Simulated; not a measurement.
## LuAg (CsCl-type structure)

The computed numbers are results of PBE, scalar-relativistic (no spin polarisation) in a plane-wave PAW code at 420 eV, 10×10×10 k-mesh, Gaussian smearing of 0.05 eV; PAW files: the program's generated set soft_2.

```xyz
2
Lattice="3.5674 0.0000 0.0000 0.0000 3.5674 0.0000 0.0000 0.0000 3.5674" Properties=species:S:1:pos:R:3 pbc="T T T"
Lu    0.0000    0.0000    0.0000
Ag    1.7837    1.7837    1.7837
```

The start was a prototype's sites filled with these elements, not a measured cell.

The run above is the reference. The same cell was run again with other input settings; several of them aren't fit for production, so the rows show the settings' effect and aren't properties of the material.

| keys changed | outcome | ΔE (meV/atom) | P (GPa) | gap on the mesh (eV) | cell moment (μB) | largest force component (eV/Å) | SCF iterations | rough core-seconds | new warnings |
| --- | --- | --- | --- | --- | --- | --- | --- | --- | --- |
| none (reference) | converged | 0.0 | 0.0 | metal | – | 0.000 | – | – | – |
| kpoints.mp_grid.grid: [10, 10, 10] → [15, 15, 15] | converged | 3.0 | 0.0 | metal | – | 0.000 | 7 | 11 | – |
| scf.mixing.preconditioner: "ldos"; kpoints.mp_grid.grid: [10, 10, 10] → [12, 12, 12] | converged | 0.9 | -0.2 | metal | – | 0.000 | 6 | 8 | – |
| hamiltonian.xc: "pbe" → "pbesol"; kpoints.mp_grid.grid: [10, 10, 10] → [7, 7, 7] | converged | – | -3.6 | metal | – | 0.000 | 7 | 2.7 | – |
| hamiltonian.pseudopotentials: {"kind": "nc"}; scf.initial_density.chi_scale: 0.3 | converged | – | 42.0 | metal | – | 0.000 | 12 | 6 | cutoff below recommended |
| scf.mixing.algorithm: "anderson"; scf.mixing.beta: 0.3; scf.mixing.ndim: 16; scf.convergence.dr2_threshold: 1e-05 | converged | 0.0 | 0.0 | metal | – | 0.000 | 4 | 5 | force scf threshold loose; stress scf threshold loose |
| scf.eigensolver.kind: "davidson"; basis.precision: "f64" | converged | 0.0 | 0.0 | metal | – | 0.000 | 6 | 4 | – |

These changes also left energy (to 0.1 meV/atom), pressure, gap, moment and forces as in the reference: basis.xc_grid: 4; scf.mixing.algorithm: "anderson"; scf.mixing.beta: 0.7; scf.mixing.ndim: 8; scf.initial_density.chi_scale: 0.3 | scf.lower_state_search: "off".

ΔE is the energy with the smearing extrapolated to zero. It is left out where the change alters the Hamiltonian or the spin treatment. The varied runs start from atomic densities (corrected by the program's trained start where that serves), with the default search for lower states unless a row changes it.

Q: What happens with these changes: scf.occupations.width: 0.05 → 0.3?

A: outcome converged, ΔE (meV/atom) 1.4, P (GPa) 0.1, gap on the mesh (eV) metal, largest force component (eV/Å) 0.000, SCF iterations 6, rough core-seconds 4.

Other pseudopotential files need their own cutoff; where it is too low, pressure and moments show the cutoff and not the files.

Of the reference: For elements this heavy, spin–orbit coupling would shift levels and gaps; it isn't included here.

Hardware for the timed runs behind this: 2 threads of Arm Neoverse V1. The hosts were shared with other jobs. The program was a development build.
